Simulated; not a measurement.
All numbers below come from DFT PBE, scalar-relativistic, plane waves, PAW. Settings: cutoff 420 eV, Γ-centred meshes spaced at most about 0.3 Å⁻¹, and about 0.25 Å⁻¹ or finer for metals (2π included), Gaussian smearing. No spin polarisation.

These are static total energies at zero pressure.

Two relaxed structures of MgZn3Te4:

A.

```xyz
8
Lattice="4.1287 0.0000 0.0000 -2.0644 3.5756 0.0000 0.0000 0.0000 13.4694" Properties=species:S:1:pos:R:3 pbc="T T T"
Mg    0.0000    0.0000    0.0000
Zn    0.0000    0.0000    3.4043
Zn    0.0000    0.0000   10.0652
Zn    0.0000    0.0000    6.7347
Te    0.0000    2.3837    1.7704
Te    0.0000    2.3837    8.3976
Te    2.0644    1.1919    5.0719
Te    2.0644    1.1919   11.6990
```

B.

```xyz
8
Lattice="6.2646 0.0000 0.0000 0.0000 6.2646 0.0000 0.0000 0.0000 6.2646" Properties=species:S:1:pos:R:3 pbc="T T T"
Mg    0.0000    0.0000    0.0000
Zn    0.0000    3.1323    3.1323
Zn    3.1323    0.0000    3.1323
Zn    3.1323    3.1323    0.0000
Te    1.6084    1.6084    4.6562
Te    1.6084    4.6562    1.6084
Te    4.6562    1.6084    1.6084
Te    4.6562    4.6562    4.6562
```

Problem. Which would you expect to be lower, and how large is the difference?

Solution. B is lower, by 250 meV/atom. A has Mg and Zn ordered on nickel arsenide sites, space group P-3m1 (No. 164), 24.9 Å³/atom and no gap on its mesh; B has Mg and Zn ordered on zinc blende sites, space group P-43m (No. 215), 30.7 Å³/atom and a gap of 1.24 eV. Counting Te atoms around Mg and Zn (those within 1.25 times the shortest such distance or 1.15 times the sum of covalent radii, 1.27 where that leaves under three), A has Mg 6, Zn 6 and B has Mg 4, Zn 4. The lower one is the more open, so pressure narrows the difference. Both come from invented guesses. Shaken at random and relaxed again, B came back. Checks on B: no imaginary mode at Γ (other wave vectors untested).

Spin–orbit coupling, which can matter for Te, is left out. Kohn–Sham gaps at this level usually fall short of measured ones. The missing spin–orbit coupling can work the other way here. Cells without such a test can be saddle points.
